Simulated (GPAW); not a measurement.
The system is CuO.

```
Cu O
1.0
     3.17953    0.00000    0.00000
    -1.58977    2.75356    0.00000
     0.00000    0.00000    4.43149
Cu O
2 2
Direct
  0.00000 0.00000 0.00000
  0.00000 0.00000 0.50000
  0.33333 0.66667 0.25000
  0.66667 0.33333 0.75000
```

Measurements of this composition are mostly on another form, of space group No. 15.

Base run:

- Program: GPAW 26.7.0
- Functional: PBEsol
- Potentials or basis: PAW data sets generated in the run's folder for this functional
- Cutoff: 800 eV
- Basis: pw
- k mesh: 7 × 7 × 5
- Occupations: fermi-dirac, width 0.05 eV
- Spin: no spin polarisation
- Hubbard terms: Cu d U = 6 eV

Its results: pressure -3.6 GPa.

**Question.** The run is repeated on the same cell with these changes: hubbard terms from Cu d U = 6 eV to Cu d U = 2 eV. What comes out?

**Answer.** Pressure -1.9 GPa.

Caveats: with this Cu data set, volumes or pressures lay over 1.5 % or 2 GPa off other programs in two to four cells of ten; the run has no spin polarisation; U without spin polarisation on a metal has little footing.

Run times: of two timed runs behind this (PBEsol+U band structure; inputs of 4 atoms), the shorter took 2.4 min of wall time and the longer 2.5 min, on one thread of Arm Neoverse V1. The hosts were shared with other jobs, which can slow a run.
